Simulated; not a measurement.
**LuPt3, a slab in vacuum**

```
CELL_PARAMETERS angstrom
4.07406 0.00000 0.00000
-0.11705 4.10147 0.00000
0.00000 0.00000 18.96430
ATOMIC_POSITIONS crystal
Pt 0.01094 0.60863 0.17880
Pt 0.04100 0.51123 0.38301
Pt 0.47189 0.04127 0.15437
Pt 0.58480 0.02432 0.38701
Pt 0.49111 0.56592 0.04821
Pt 0.49397 0.48773 0.27868
Lu 0.02209 0.98108 0.06628
Lu 0.03194 0.04374 0.26947
```

Level: r2SCAN, no spin polarisation; 500 eV; 5×5×1 (shifted by 0, 0.5, 0 steps) mesh; fermi-dirac occupations (width 0.1 eV); the program, fixed geometry.

Problem. Is it stable against the elements?

Solution. -0.27 eV an atom against the elements' usual phases (free molecules for gases, crystals otherwise, with no correction for O₂ or N₂), so it is bound against them; other compounds may still compete. Relaxing would lower it.

Problem. Metal or insulator?

Solution. It is a metal, with about 4.8 states/eV a cell as the mean within 0.25 eV of the Fermi level, mostly Pt d (70 %) and Pt s (13 %).

Problem. Which atom feels the largest force, and which way?

Solution. The largest is on Pt1: 4.17 eV/Å, components (-1.27, -3.77, -1.25). It makes 150° with the line to a nearest neighbour, Lu8 at 2.48 Å, pointing away from it.

Problem. What do density and ELF say about some of the short contacts?

Solution. Pt–Lu at 2.48 Å: least valence density 0.56 e/Å³ and ELF 0.21 there. Pt–Pt at 2.59 Å: least valence density 0.55 e/Å³ and ELF 0.32 there. Both are smooth PAW fields, read partly inside the augmentation spheres.

Origin: a slab in vacuum, so it need not be a known compound. Caveats: the exchange-correlation potential is rough where the density is thin; the k mesh is coarse if the cell is a metal; atoms or cell far from equilibrium; stress is the mean over slab and vacuum.

The run behind this (8 atoms in its input) took 2.4 min of wall time on 2 threads (processor not recorded). The command was `dft run input.yaml --threads 2 --pin off --max-ram 2560MiB --backend cpu --events-out ev --progress --plain --runs-dir out`. The program was a development build.
